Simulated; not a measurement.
# Mo/AlN/W: conductance against the thickness of the layer

Wanted: T(E), the conductance and its decay constant for Mo/AlN/W. The lower electrode is Mo bcc(001), the upper one W bcc(001); the barrier is AlN zinc blende(001) (Al and N faces). In the first transport cell, after relaxation, the nearest pair of electrode and barrier is Mo–Al at 2.82 Å, at a slant, at the lower face and W–N at 2.50 Å, at a slant, at the upper one. All share a net of side 3.15 Å, which strains the lower electrode by +0.0 %, the upper one by -0.6 % and the barrier by +1.2 %, against typed lattice constants near PBE's. The first steps treat the bulk electrodes alone.

Main program and level: unnamed code; PBE DFT, plane waves, PAW files, in the first sound run; inputs show where later runs differ.

**1. Starting point**

Symmetry: Im-3m, No. 229, cubic system. Conventional cell: a = 3.150 Å, b = 3.150 Å, c = 3.150 Å, α = 90.00°, β = 90.00°, γ = 90.00°. Mo has 8 Mo at 2.73 Å nearest.

**2. Layer spacing of the electrode, electrode Mo bcc(001)**

The electrode is held to the junction's net and relaxed along the normal; its spacing is used for the ideal lead layers.

The input, input.yaml:

```yaml
crystal:
  lattice:
    - [3.15, 0.0, 0.0]
    - [0.0, 3.15, 0.0]
    - [0.0, 0.0, 3.15]
  atoms:
    - { symbol: Mo, position: [0.0, 0.0, 0.0] }
    - { symbol: Mo, position: [0.5, 0.5, 0.5] }
kpoints:
  mp_grid: { grid: [10, 10, 10] }
scf:
  occupations: { method: fermi_dirac, width: 0.1 }
  max_iter: 150
hamiltonian:
  xc: pbe
relax:
  f_tol: 0.01
  max_steps: 40
  cell: { fix: [a, b, angles] }
```

Command:

```sh
> dft run input.yaml --threads 4 --pin off --max-ram 12288MiB --backend cpu --events-out ev --progress --plain --runs-dir out
```

Numbers of over 12 decimals in the logs are rounded to 6 here.

What it wrote:

```text
Warning: crystal.symmetry: narrowed to the stabiliser of the fixed cell quantities (relax.cell.fix) — unitary ops 96 → 32. The narrowing is safe, since a smaller group never makes results wrong: the run goes on under it, on as many k-points as the starting group would need, or more. Excluded: 64 operations that would move a fixed cell quantity at a test strain (relax.cell.fix fixes a, b, alpha, beta, gamma). The cell can leave their symmetry as it relaxes.
Engine: dft, x86_64-unknown-linux-gnu
Pseudopotentials: kind: paw
Pseudopotential: Mo, paw, valence charge 14, recommended cutoff 420 eV (normal), Mo.paw
Functional definition: PBE
  parameter kappa = 0.804
  parameter beta = 0.066725
  exchange = pbe_x(kappa = kappa, mu = beta*pi^2/3)
  correlation = pbe_c(beta = beta)
Crystal: 2 atoms, lattice volume = 31.256 Å³
Basis set: ecut = 420 eV, 619 PW (Γ), exchange–correlation on 48×48×48 points (8 copies of the dense FFT grid, shifted against one another)
Bands: 18, of which v1, the nominal top of the filled ones, is band 14 counted from 1 (13 counted from 0)
Symmetry: 32 space group operations
k-points: 126 of 1000
Non-local potential: Mo, projectors of the file, l = 0: 3, l = 1: 2, l = 2: 2, l = 3: 1
PAW form: soft (Blöchl's): semilocal exchange-correlation on the pseudo side does not see the compensation charge
PAW one-centre angular grid: Mo, 590 points (default); XC on 64 Gauss nodes
Initial density: superposition of atomic densities (neutral atoms: chi_scale 0, normalization atom), corrected by the library's trained network
Initial wavefunctions: pseudopotential atomic-orbital guess
Functional: x = pbe(κ = 0.804, μ = 0.219515), c = pbe(β = 0.066725)
SCF iter   1: F=—  HF=-9912.065035 eV  |F-HF|=—  |Δ(HF+E_count)|=         —  Δρ=2.60e-3  dr2=9.10e-4  ethr=1.77e-3  ⟨swp⟩=5.2  Hψ=10044  notcnv=0
preconditioner: auto → none  [metal: Δε(μ)=0.076 eV  Ē_g=4.627 eV  σ=0.100 eV  W_gap=0.19  n_scr=6 (ndim 8)  ℏωp=23.0 eV  f_vac=0.000  D(μ)=1.24/eV (n_scr^D=6)  sad-step TF]
SCF iter   2: F=—  HF=-9912.065051 eV  |F-HF|=—  |Δ(HF+E_count)|=   1.64e-5  Δρ=1.57e-3  dr2=3.43e-4  ethr=3.25e-6  ⟨swp⟩=2.1  Hψ=4263  notcnv=0
SCF iter   3: F=—  HF=-9912.065083 eV  |F-HF|=—  |Δ(HF+E_count)|=   3.20e-5  Δρ=3.74e-4  dr2=3.28e-5  ethr=1.22e-6  ⟨swp⟩=1.6  Hψ=3004  notcnv=0
SCF iter   4: F=—  HF=-9912.065074 eV  |F-HF|=—  |Δ(HF+E_count)|=   9.20e-6  Δρ=1.47e-4  dr2=2.47e-6  ethr=1.17e-7  ⟨swp⟩=2.7  Hψ=3971  notcnv=0
SCF iter   5: F=—  HF=-9912.065075 eV  |F-HF|=—  |Δ(HF+E_count)|=   8.93e-7  Δρ=4.46e-5  dr2=3.93e-7  ethr=8.83e-9  ⟨swp⟩=2.0  Hψ=4054  notcnv=0
SCF iter   6: F=-9912.065075 eV  HF=-9912.065075 eV  |F-HF|=3.40e-8  |Δ(HF+E_count)|=   1.54e-7  Δρ=1.50e-5  dr2=3.95e-8  ethr=3.57e-10  ⟨swp⟩=4.0  Hψ=7839  notcnv=0
SCF 1 converged in 6 iterations: F = -9912.065075 eV  dr2 = 3.95e-8
  greatest PAW one-centre occupation: 0.998 electrons in one spin orbital (limit 2), on the Mo atom at site 1 (counted from 0), in its partial waves of l = 0
relax step   1: F+E_penalty+E_count = -9912.06507451 eV  Δ(F+E_penalty+E_count) = +0.000e0 eV  max|allowed force component| = 8.579e-30 eV/Å  Δτ_max = 0.0000 Å  P = +2.545 GPa  Ω = 31.256 Å³  fix = [a, b, alpha, beta, gamma]  reactions: a +2.545, b +2.545 GPa  (6 SCF iters, dr2 threshold 1.00e-7 eV, accepted)
Crystal: 2 atoms, lattice volume = 31.818 Å³
Initial density: handed on by an earlier stage of this run
Initial wavefunctions: those handed on with the density
iter 1 solved again at ethr=1.55e-6 eV; its pass at ethr=3.10e-3 eV (dr2=4.35e-4 eV) is discarded
SCF iter   1: F=—  HF=-9912.059291 eV  |F-HF|=—  |Δ(HF+E_count)|=         —  Δρ=2.13e-3  dr2=4.44e-4  ethr=1.55e-6  ⟨swp⟩=2.0  Hψ=14482  notcnv=0
preconditioner: auto → none  [metal: Δε(μ)=0.005 eV  Ē_g=4.528 eV  σ=0.100 eV  W_gap=0.01  n_scr=6 (ndim 8)  ℏωp=22.8 eV  f_vac=0.000  D(μ)=1.26/eV (n_scr^D=6)]
SCF iter   2: F=—  HF=-9912.059378 eV  |F-HF|=—  |Δ(HF+E_count)|=   8.72e-5  Δρ=1.07e-3  dr2=1.10e-4  ethr=1.55e-6  ⟨swp⟩=1.0  Hψ=2268  notcnv=0
SCF iter   3: F=—  HF=-9912.059417 eV  |F-HF|=—  |Δ(HF+E_count)|=   3.93e-5  Δρ=4.87e-5  dr2=5.77e-7  ethr=3.93e-7  ⟨swp⟩=1.0  Hψ=2268  notcnv=0
iter 4 did not close the SCF: its close was put off for the readings that it lacked (scf_convergence_deferred on its scf_iter line)
SCF iter   4: F=-9912.059417 eV  HF=-9912.059417 eV  |F-HF|=4.46e-9  |Δ(HF+E_count)|=   8.48e-8  Δρ=1.44e-5  dr2=1.52e-8  ethr=2.06e-9  ⟨swp⟩=2.0  Hψ=3969  notcnv=0
iter 5 did not close the SCF: its close was put off for the readings that it lacked (scf_convergence_deferred on its scf_iter line)
SCF iter   5: F=-9912.059417 eV  HF=-9912.059417 eV  |F-HF|=1.78e-10  |Δ(HF+E_count)|=   5.40e-9  Δρ=2.20e-6  dr2=4.52e-10  ethr=5.43e-11  ⟨swp⟩=2.2  Hψ=3081  notcnv=0
SCF iter   6: F=-9912.059417 eV  HF=-9912.059417 eV  |F-HF|=3.64e-12  |Δ(HF+E_count)|=  2.38e-10  Δρ=2.65e-7  dr2=8.57e-12  ethr=1.61e-12  ⟨swp⟩=1.0  Hψ=7022  notcnv=0
SCF 2 converged in 6 iterations: F = -9912.059417 eV  dr2 = 8.57e-12
relax step   2: F+E_penalty+E_count = -9912.05941712 eV  Δ(F+E_penalty+E_count) = +5.657e-3 eV  max|allowed force component| = 1.321e-29 eV/Å  Δτ_max = 0.0000 Å  P = -2.024 GPa  Ω = 31.818 Å³  energy of the carried Pulay correction = -1.674e-4 eV  fix = [a, b, alpha, beta, gamma]  (6 SCF iters, dr2 threshold 2.00e-7 eV, rejected (line search))
Crystal: 2 atoms, lattice volume = 31.433 Å³
iter 1 solved again at ethr=7.77e-7 eV; its pass at ethr=3.10e-3 eV (dr2=2.18e-4 eV) is discarded
SCF iter   1: F=—  HF=-9912.066306 eV  |F-HF|=—  |Δ(HF+E_count)|=         —  Δρ=1.46e-3  dr2=2.03e-4  ethr=7.77e-7  ⟨swp⟩=2.4  Hψ=14352  notcnv=0
preconditioner: auto → none  [metal: Δε(μ)=0.026 eV  Ē_g=4.595 eV  σ=0.100 eV  W_gap=0.06  n_scr=6 (ndim 8)  ℏωp=22.9 eV  f_vac=0.000  D(μ)=1.25/eV (n_scr^D=6)]
SCF iter   2: F=—  HF=-9912.066346 eV  |F-HF|=—  |Δ(HF+E_count)|=   3.91e-5  Δρ=7.28e-4  dr2=5.03e-5  ethr=7.24e-7  ⟨swp⟩=1.0  Hψ=2268  notcnv=0
SCF iter   3: F=—  HF=-9912.066366 eV  |F-HF|=—  |Δ(HF+E_count)|=   2.09e-5  Δρ=3.21e-5  dr2=2.43e-7  ethr=1.80e-7  ⟨swp⟩=1.0  Hψ=2268  notcnv=0
SCF iter   4: F=—  HF=-9912.066367 eV  |F-HF|=—  |Δ(HF+E_count)|=   9.53e-7  Δρ=1.05e-5  dr2=7.66e-9  ethr=8.68e-10  ⟨swp⟩=2.0  Hψ=3968  notcnv=0
SCF iter   5: F=—  HF=-9912.066367 eV  |F-HF|=—  |Δ(HF+E_count)|=   2.68e-9  Δρ=1.24e-6  dr2=1.82e-10  ethr=2.74e-11  ⟨swp⟩=2.4  Hψ=3557  notcnv=0
SCF iter   6: F=-9912.066367 eV  HF=-9912.066367 eV  |F-HF|=7.28e-12  |Δ(HF+E_count)|=  5.64e-11  Δρ=1.88e-7  dr2=4.16e-12  ethr=1.00e-12  ⟨swp⟩=5.0  Hψ=9748  notcnv=0
SCF 3 converged in 6 iterations: F = -9912.066367 eV  dr2 = 4.16e-12
relax step   3: F+E_penalty+E_count = -9912.06636741 eV  Δ(F+E_penalty+E_count) = -1.293e-3 eV  max|allowed force component| = 1.814e-29 eV/Å  Δτ_max = 0.0000 Å  P = +1.049 GPa  Ω = 31.433 Å³  energy of the carried Pulay correction = -5.318e-5 eV  fix = [a, b, alpha, beta, gamma]  reactions: a +1.623, b +1.623 GPa  (6 SCF iters, accepted)
[...]
relax step   4: F+E_penalty+E_count = -9912.06637161 eV  Δ(F+E_penalty+E_count) = -4.197e-6 eV  max|allowed force component| = 1.908e-29 eV/Å  Δτ_max = 0.0000 Å  P = +1.105 GPa  Ω = 31.427 Å³  energy of the carried Pulay correction = -5.116e-5 eV  fix = [a, b, alpha, beta, gamma]  reactions: a +1.658, b +1.658 GPa  (6 SCF iters, dr2 threshold 2.55e-8 eV, accepted)
Initial wavefunctions: pseudopotential atomic-orbital guess (no wavefunctions were taken with the density)
iter 1 solved again at ethr=4.34e-8 eV; its pass at ethr=3.10e-3 eV (dr2=1.22e-5 eV) is discarded
SCF iter   1: F=—  HF=-9912.066420 eV  |F-HF|=—  |Δ(HF+E_count)|=         —  Δρ=1.68e-5  dr2=1.27e-8  ethr=4.34e-8  ⟨swp⟩=3.1  Hψ=16387  notcnv=0
SCF iter   2: F=—  HF=-9912.066425 eV  |F-HF|=—  |Δ(HF+E_count)|=   5.20e-6  Δρ=7.68e-6  dr2=2.29e-9  ethr=4.54e-11  ⟨swp⟩=2.1  Hψ=3997  notcnv=0
SCF iter   3: F=—  HF=-9912.066425 eV  |F-HF|=—  |Δ(HF+E_count)|=   2.18e-9  Δρ=1.08e-6  dr2=8.80e-11  ethr=8.17e-12  ⟨swp⟩=2.6  Hψ=3825  notcnv=0
iter 4 did not close the SCF: its close was put off for the readings that it lacked (scf_convergence_deferred on its scf_iter line)
SCF iter   4: F=-9912.066425 eV  HF=-9912.066425 eV  |F-HF|=3.64e-12  |Δ(HF+E_count)|=  4.91e-11  Δρ=2.15e-7  dr2=2.86e-12  ethr=1.00e-12  ⟨swp⟩=2.0  Hψ=3983  notcnv=0
iter 5 did not close the SCF: its close was put off for the readings that it lacked (scf_convergence_deferred on its scf_iter line)
SCF iter   5: F=-9912.066425 eV  HF=-9912.066425 eV  |F-HF|=0.00e0  |Δ(HF+E_count)|=  3.64e-12  Δρ=3.08e-8  dr2=9.41e-14  ethr=1.00e-12  ⟨swp⟩=1.0  Hψ=2268  notcnv=0
iter 6 did not close the SCF: its close was put off for the readings that it lacked (scf_convergence_deferred on its scf_iter line)
SCF iter   6: F=-9912.066425 eV  HF=-9912.066425 eV  |F-HF|=1.82e-12  |Δ(HF+E_count)|=  1.82e-12  Δρ=2.76e-9  dr2=7.61e-16  ethr=1.00e-12  ⟨swp⟩=1.0  Hψ=2268  notcnv=0
iter 7 did not close the SCF: its close was put off for the readings that it lacked (scf_convergence_deferred on its scf_iter line)
SCF iter   7: F=-9912.066425 eV  HF=-9912.066425 eV  |F-HF|=0.00e0  |Δ(HF+E_count)|=  1.82e-12  Δρ=5.50e-10  dr2=3.70e-17  ethr=1.00e-12  ⟨swp⟩=1.0  Hψ=2268  notcnv=0
SCF iter   8: F=-9912.066425 eV  HF=-9912.066425 eV  |F-HF|=1.82e-12  |Δ(HF+E_count)|=    0.00e0  Δρ=1.60e-10  dr2=2.60e-18  ethr=1.00e-12  ⟨swp⟩=1.0  Hψ=5041  notcnv=0
SCF 5 converged in 8 iterations: F = -9912.066425 eV  dr2 = 2.60e-18
relax step   5: F+E_penalty+E_count = -9912.06642542 eV  Δ(F+E_penalty+E_count) = -5.381e-5 eV  max|allowed force component| = 3.303e-30 eV/Å  Δτ_max = 0.0000 Å  P = +1.104 GPa  Ω = 31.427 Å³  fix = [a, b, alpha, beta, gamma]  reactions: a +1.657, b +1.657 GPa  stress off target by 2.79e-3 GPa on what of the cell is left free  SCF on the basis re-selected at this cell (its energy is not comparable with the rows above)  (8 SCF iters)
basis re-selected at this cell: Δ(F+E_penalty+E_count) = -5.381e-5 eV, ΔP = -0.001 GPa vs the last step (what re-selecting the basis moved, of the pressure what is left beyond the Pulay correction that the steps carried, after the strain that the cell walked since its last selection, with what the two solves' SCF thresholds leave and, on support functions, any second-order correction that the steps lacked; it is no m [...]
SCF converged after 8 iterations
Free energy (F): -9912.066425 eV
Harris-Foulkes:  -9912.066425 eV  (|F-HF|=1.82e-12)
Internal energy: -9912.024885 eV  (E = F + TS)
E sigma→0 (E₀):  -9912.045655 eV
Entropy (-TS):   -0.041541 eV (-20.770 meV/atom)
Fermi energy:    21.009118 eV
--- Per-component energies (eV) ---
  E_band       = -112.959527
  E_kinetic    = 881.733763
  E_local      = -1575.422799  (includes V_loc(G=0)·N_el)
  E_nonlocal   = 285.225483
  E_hartree    = 520.736810
  E_xc         = -367.123459
  E_vxc        = -458.216004  (∫ρ·V_xc dr)
  E_paw        = -6402.421859  (= ΣΔE_a)
  E_vpaw       = -287.753675  (= ΣTr[D̂ρ^β])
  E_aug_tail   = 0.000083  (compensation charges beyond the density's cutoff)
  E_ewald      = -3254.752908
  E_smearing   = -0.041541  (= −TS)
  E_closure    = 0.000000  (closes the sum)
  Σ components = -9912.066425   (vs F -9912.066425, Δ=0.00e0)
--- Forces (eV/Å), atoms counted from 1 ---
  atom   1  Mo     0.00000000     0.00000000     0.00000000
  atom   2  Mo    -0.00000000    -0.00000000    -0.00000000
  max |Σ_I F_I| component: 3.45e-30 eV/Å
--- Stress (GPa, compression-positive) ---
        1.656934       0.000000       0.000000
        0.000000       1.656934       0.000000
        0.000000       0.000000      -0.002792
  P = ⅓ Tr σ = 1.1037 GPa (11.037 kbar)
--- Band table (eV; the first three rows and the last of 126) ---
  k-point 0: bands = [... 10 lower, 15.5922, 19.6078, 19.6078, 19.6697, 22.5917, 22.6714, 24.9173, 24.9364]
  k-point 1: bands = [... 10 lower, 15.7657, 19.5979, 19.5979, 19.7655, 22.3027, 22.7679, 24.3479, 24.3479]
  k-point 2: bands = [... 10 lower, 16.2718, 19.5989, 19.5989, 20.0495, 21.5366, 23.0369, 23.1951, 23.1951]
  k-point 125: bands = [... 10 lower, 18.3803, 18.3803, 18.3803, 18.3803, 23.3840, 23.3840, 23.4277, 23.4277]
--- Relaxed structure (4 steps of the walk, 3 accepted, 1 SCFs on fresh bases) ---
  F+E_penalty+E_count = -9912.06642542 eV   max|allowed force component| = 3.303e-30 eV/Å   (the final SCF, on the basis selected at the relaxed cell)
  cell:  # Å, volume = 31.4267 Å³
    - [3.15, 0, 0.0]
    - [0, 3.15, 0.0]
    - [0.0, 0.0, 3.167215]
  atoms:
    - { symbol: Mo, position: [0.0, 0.0, 0.0] }
    - { symbol: Mo, position: [0.5, 0.5, 0.5] }
```

Elapsed: 6.2 s, on 4 threads of Intel Xeon Platinum 8488C (Sapphire Rapids), shared host; peak memory 0.41 GiB; 21 s of CPU time.

Relaxation path:

```csv
step,energy less that of the first step (eV),largest force component (eV/Å),pressure (GPa),volume (Å³)
1,0.0000,0.0000,2.54,31.26
2,0.0057,0.0000,-2.02,31.82
3,-0.0013,0.0000,1.05,31.43
4,-0.0013,0.0000,1.10,31.43
5*,-0.0014,0.0000,1.10,31.43
```

Relaxation steps marked * repeat the geometry before them on a plane-wave basis chosen anew for their cell, so energy and pressure can jump there. Relaxation step 2 was tried and not accepted.

```csv
cell as run,before,after,change
a (Å),3.150,3.150,+0.0 %
b (Å),3.150,3.150,+0.0 %
c (Å),3.150,3.167,+0.5 %
volume (Å³/atom),15.63,15.71,+0.5 %
```

The relaxed structure:

```cif
data_structure
_symmetry_space_group_name_H-M 'P 1'
_symmetry_Int_Tables_number 1
_cell_length_a 3.1500
_cell_length_b 3.1500
_cell_length_c 3.1672
_cell_angle_alpha 90.000
_cell_angle_beta 90.000
_cell_angle_gamma 90.000
_cell_volume 31.43
loop_
_atom_site_label
_atom_site_type_symbol
_atom_site_fract_x
_atom_site_fract_y
_atom_site_fract_z
_atom_site_occupancy
Mo1 Mo 0.00000 0.00000 0.00000 1
Mo2 Mo 0.50000 0.50000 0.50000 1
```

This step gave:

* free energy: -9912.0664 eV
* Fermi energy: 21.01 eV
* pressure: 1.104 GPa

The cell grew by 0.5 % in volume.

[end of part 1 of 6]

[Logs are printed without paths, hosts, clocks, repeated set-up lines and the standing remarks that a program may print on its own settings, such as how far it seeks lower states.]

[Hosts, paths, dates, database ids (printed as entryN), source tags and the programs' standing remarks are cut or masked in the printed files.]
